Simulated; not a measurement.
Runs of the program on SnS. It takes space group Pm-3m (No. 221, cubic). The conventional cell has a = 3.663 Å, b = 3.663 Å, c = 3.663 Å, α = 90.00°, β = 90.00°, γ = 90.00°. Sn (site symmetry m-3m) has 8 S at 3.17 Å as nearest neighbours. Around S (site symmetry m-3m) lie 8 Sn at 3.17 Å. The cell was built by a generator and needn't be a form met in nature.

| task | level | spin | cell | k mesh | points for each segment of the path | screening (1/Å) | share of exact exchange | gap on the mesh (eV) | pressure (GPa) | relaxed volume (Å³/atom) |
| --- | --- | --- | --- | --- | --- | --- | --- | --- | --- | --- |
| relaxation of cell and atoms | HSEsol | off | relaxed | 4 × 4 × 4 | - | - | - | none | 0.0 | 21.29 |
| single point | PBE0 | off | as given | 4 × 4 × 4 | - | - | - | - | -6.2 | - |
| band structure | HSEsol | off | as given | 4 × 4 × 4 | 4 | - | - | none | -8.0 | - |
| single point | HSE06 form with a typed share of exact exchange | off | as given | 4 × 4 × 4 | - | 0.2 | 0.2 | none | -5.8 | - |
| single point | PBE0 | SOC, no magnetisation | as given | 3 × 3 × 3 | - | - | - | 2.86 | -5.7 | - |
| relaxation of cell and atoms | HSE03 | off | relaxed | 4 × 4 × 4 | - | - | - | none | 0.0 | 22.02 |
| single point | HSE06 form with a typed share of exact exchange | off | as given | 4 × 4 × 4 | - | 0.2 | 0.4 | none | (a) | - |
| single point | HSE06 form with a typed share of exact exchange | off | as given | 4 × 4 × 4 | - | 0.2 | 0.3 | none | -6.5 | - |
| relaxation of cell and atoms | B3LYP | off | relaxed | 4 × 4 × 4 | - | - | - | - | 0.0 | 23.61 |
| single point | B3LYP | off | as given | 4 × 4 × 4 | - | - | - | - | -2.2 | - |
| single point | HSE06 form with a typed share of exact exchange | off | as given | 4 × 4 × 4 | - | 0.2 | 0.5 | none | (b) | - |
| single point | HSE06 form with a typed share of exact exchange | off | as given | 4 × 4 × 4 | - | 0.2 | 0.1 | none | -5.1 | - |

Alike in all rows: potentials or basis built-in PAW; cutoff (eV) 420; smearing fermi-dirac 0.05 eV; the mesh is coarse, so values aren't converged.

Question: Estimate the missing entries.

Answer: (a) -7.1; (b) -7.7.

Caveats: all runs use coarse meshes; the PAW data sets come from PBE, with cores solved anew for the run's functional, which leaves a small shift of forces and pressure; the thresholds are loose for stress (some runs); the plane-wave basis is chosen anew once the cell has moved, so the energies of steps on either side of that aren't comparable (some runs); spin-orbit coupling is left out, which moves the levels of the heavy elements (some runs); odd divisions of the mesh miss points on the zone boundary, where band edges often lie, so the gap on the mesh can be too wide (some runs).

A k mesh can miss the band edges, and rows without SOC leave out spin-orbit coupling on Sn.

A gap of «none» marks a metal or a gap under the smearing width.

Time and hardware: 12 timed runs behind this (inputs of 2 atoms) took 9.5 to 61 s of wall time each (median 16 s), on 2 threads of various AMD EPYC, Arm Neoverse and Intel Xeon processors, plus one NVIDIA H100 GPU for 4 of the runs. Among them: PBE0 single point, 9.5 s on 2 threads; HSEsol band structure, 15 s on one NVIDIA H100 GPU, with 2 threads; B3LYP single point, 26 s on one NVIDIA H100 GPU, with 2 threads; HSEsol cell relaxation, 32 s on one NVIDIA H100 GPU, with 2 threads; HSE03 cell relaxation, 37 s on 2 threads; B3LYP cell relaxation, 61 s on one NVIDIA H100 GPU, with 2 threads. This isn't a like-for-like benchmark. The hosts were shared, and the program was a development build.
